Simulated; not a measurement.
All numbers below come from an electronic-structure code, DFT PBE+D3(BJ), scalar-relativistic, plane waves, PAW. All cells share a 420 eV cutoff and Γ-centred k meshes spaced at most about 0.3 Å⁻¹ (about 0.25 or finer for metals, 2π included). Collinear spin in cells that started with moments and kept them past the coarse steps, no spin elsewhere.

Temperature and zero-point effects are left out.

Two forms of HNCl3 were relaxed alike.

1. (site moments N 2.5; Cl -0.4 (×3) μB)

```yaml
crystal:
  lattice:
    - [3.08705, 1.78231, 2.49421]
    - [-3.08705, 1.78231, 2.49421]
    - [0.00000, -3.56462, 2.49421]
  atoms:
    - { symbol: H, position: [0.00000, 0.00000, 0.00000] }
    - { symbol: N, position: [0.50000, 0.50000, 0.50000] }
    - { symbol: Cl, position: [0.50000, 0.00000, 0.00000] }
    - { symbol: Cl, position: [0.00000, 0.00000, 0.50000] }
    - { symbol: Cl, position: [0.00000, 0.50000, 0.00000] }
```

2. (site moments N 2.5; Cl -0.4 (×3) μB)

```yaml
crystal:
  lattice:
    - [4.35221, 0.00000, 0.00000]
    - [0.00000, 4.35221, 0.00000]
    - [0.00000, 0.00000, 4.35221]
  atoms:
    - { symbol: H, position: [0.50000, 0.50000, 0.50000] }
    - { symbol: N, position: [0.00000, 0.00000, 0.00000] }
    - { symbol: Cl, position: [0.50000, 0.50000, 0.00000] }
    - { symbol: Cl, position: [0.00000, 0.50000, 0.50000] }
    - { symbol: Cl, position: [0.50000, 0.00000, 0.50000] }
```

Question: Which form is favoured at zero pressure, and by what margin per atom?

Answer: They are level within the accuracy (under 1 meV/atom apart). Cell 1 has space group R-3m (No. 166), 16.5 Å³/atom and no gap on its mesh; cell 2 has space group Pm-3m (No. 221), 16.5 Å³/atom and no gap. Counting Cl atoms around H and N (those within 1.25 times the shortest such distance or 1.15 times the sum of covalent radii, 1.27 where that leaves under three; the shortest distance is added where it exceeds 1.18 times the sum of covalent radii), cell 1 and cell 2 both have H 6 from 2.2 Å, N 12 from 3.1 Å. Even the lower one lies +1.46 eV/atom against the reference forms of the elements (uncorrected), so neither is stable at this level. Both come from invented guesses. A third cell relaxed alike, in Pm-3m, lies 223 meV/atom below the lower of the two.

For metals, differences of a few meV/atom aren't resolved. With hydrogen, zero-point motion can shift such differences by 10 meV/atom or more. The magnetic state reached may not be the lowest. Cells relaxed within their symmetry can be saddle points. Some types were kept out of the candidates beforehand, so the set may lack a known form.

Time and hardware: 3 of the runs behind this (PBE+D3(BJ) cell relaxation; inputs of 5 atoms) took 25 s to 3.3 min of wall time each, on one thread of Intel Xeon at 2.7 GHz. Launch command: `dft run input.yaml --threads 1 --pin off --max-ram 2560MiB --backend cpu --events-out ev --progress --plain --runs-dir out`. The hosts were shared, and the program was a development build.
